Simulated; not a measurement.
Start of a relaxation of AlBAs₂:

```yaml
crystal:
  lattice:
    - [3.68254, 0.00000, 0.00000]
    - [-1.84127, 3.18918, 0.00000]
    - [0.00000, 0.00000, 6.05214]
  atoms:
    - { symbol: Al, position: [0.33333, 0.66667, 0.00068] }
    - { symbol: B, position: [0.66667, 0.33333, 0.50068] }
    - { symbol: As, position: [0.33333, 0.66667, 0.37532] }
    - { symbol: As, position: [0.66667, 0.33333, 0.87532] }
```

Computed with DFT PBE, scalar-relativistic, plane waves, PAW. Cutoff 420 eV, Gaussian smearing, Γ-centred meshes. Cell and atoms relax first on a coarse mesh and then on a converged one. In between, the cell is made exact in the group found at 0.06 Å. The steps can't lower the symmetry of their start. No spin polarisation.

A guess keeps its type if space group and coordination stay and the shape of the cell changes little (axis ratios within about 15 %, angles within 6°); the volume may change.

**Question.** Will the relaxed cell still be of the starting type?

**Answer.** It keeps its type. The symmetry stays P3m1 (No. 156). The volume per atom grows by 4.6 %, from 17.8 to 18.6 Å³. The shortest distance goes from 2.26 Å (Al–As and B–As) to 2.10 Å (B–As). The ratio c/a of the conventional cell changes by a factor of 1.03. Counting neighbours within 15 % of an atom's shortest distance, the start has Al 4, As 4, B 4 and the end Al 4, As 4, B 4.

The last run used a 12×12×6 mesh (in the run's order of axes) for its 4-atom cell and Gaussian smearing of 0.01 eV. A later test with randomly moved atoms came back to the same energy, though modes that don't fit the test's cell weren't probed. Another cell of AlBAs2 relaxed alike, in P-4m2, lies 35 meV/atom lower, so this cell isn't the stable form at this level.

Wall times with 4 atoms in the input, where recorded: PBE single point, 3.5 s; PBE cell relaxation (3 runs), 25 to 62 s each. They ran on one thread of Intel Xeon Platinum 8259CL (Skylake/Cascade Lake). Launch command: `dft run input.yaml --threads 1 --pin off --max-ram 2560MiB --backend cpu --events-out ev --progress --plain --runs-dir out`. This isn't a like-for-like benchmark. The hosts were shared, so the times are rough. The program was a development build.
